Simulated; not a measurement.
## ¹⁷O NMR of the central transition in Zn2PHO5

Cell: an entry of the Crystallography Open Database (COD; perhaps a calculated or model structure), its atoms then relaxed with PBE in this cell.

Space group P2_12_12 (No. 18); a = 8.0990, b = 8.3250, c = 5.9660 Å.

| site | Wyckoff | site symmetry | x | y | z |
| --- | --- | --- | --- | --- | --- |
| Zn1 | 2a | ..2 | 0.0000 | 0.0000 | 0.9972 |
| Zn3 | 2a | ..2 | 0.0000 | 0.0000 | 0.5022 |
| Zn5 | 4c | 1 | 0.3643 | 0.1365 | 0.2501 |
| H | 4c | 1 | 0.2722 | 0.4212 | 0.2506 |
| P | 4c | 1 | 0.2512 | 0.2581 | 0.7501 |
| O17 | 4c | 1 | 0.2326 | 0.1492 | 0.9601 |
| O21 | 4c | 1 | 0.3830 | 0.3757 | 0.2503 |
| O25 | 4c | 1 | 0.1142 | 0.3901 | 0.7498 |
| O29 | 4c | 1 | 0.4209 | 0.3476 | 0.7502 |
| O33 | 4c | 1 | 0.2329 | 0.1490 | 0.5403 |

One atom of each set is listed.

Computed with an electronic-structure code: DFT, r2SCAN, plane waves and PAW, scalar-relativistic, 500 eV cutoff, Γ-centred 3×3×4 k-points, Fermi–Dirac smearing 0.02 eV.

¹⁷O has I = 5/2 and Q = -25.58 mb (Pyykkö 2018); at 21.1 T its Larmor frequency is ν₀ = 121.8 MHz. Only the quadrupole interaction is simulated: positions count from each site's isotropic chemical shift, and J coupling is left out, as are shift anisotropy and dipolar coupling, which fast spinning averages.

(1) What does the ¹⁷O spectrum (fast magic-angle spinning) show for each site?

Answers

(1) 

| site | first shell | C_Q (MHz) | η | P_Q (MHz) | δ_QIS (ppm) | breadth (kHz) |
| --- | --- | --- | --- | --- | --- | --- |
| O17 | 1 P at 1.55 Å, 2 Zn at 2.04–2.27 Å | -6.28 | 0.59 | 6.63 | -17.8 | 5.02 |
| O21 | 1 H at 0.97 Å, 3 Zn at 2.00–2.04 Å | -6.72 | 0.21 | 6.76 | -18.5 | 5.09 |
| O25 | 1 P at 1.56 Å, 2 Zn at 2.04–2.06 Å | -5.90 | 0.65 | 6.30 | -16.0 | 4.51 |
| O29 | 1 P at 1.56 Å, 2 Zn at 2.07 Å; also 1 Zn at 3.33 Å | -6.06 | 0.42 | 6.24 | -15.7 | 4.44 |
| O33 | 1 P at 1.55 Å, 2 Zn at 2.04–2.27 Å | -6.28 | 0.59 | 6.63 | -17.8 | 5.02 |

δ_QIS = −(ν_Q²/30ν₀²)[I(I+1) − 3/4](1 + η²/3) × 10⁶ ppm with ν_Q = 3|C_Q|/[2I(2I−1)]; it falls as 1/B₀² in ppm, and the breadth as 1/B₀ in kHz.

At O17, O25, O29 and O33 V_zz points along its shortest bond, to P (within 10°) in each case. At O21 V_zz points along its shortest bond, to H (within 4°).

The largest force is 0.4 eV/Å, so the atoms aren't at the calculated equilibrium and relaxing them would move these values. The entry's hydrogen positions were far off; the other atoms hardly move on relaxation.

Timing: the run behind this (36 atoms in its input) took 2.4 min of wall time on one thread of Intel Xeon 6975P-C (Granite Rapids). The command was `dft run input.yaml --threads 1 --pin off --max-ram 3072MiB --backend cpu --events-out ev --progress --plain --runs-dir out`. The host was shared, and the program was a development build.
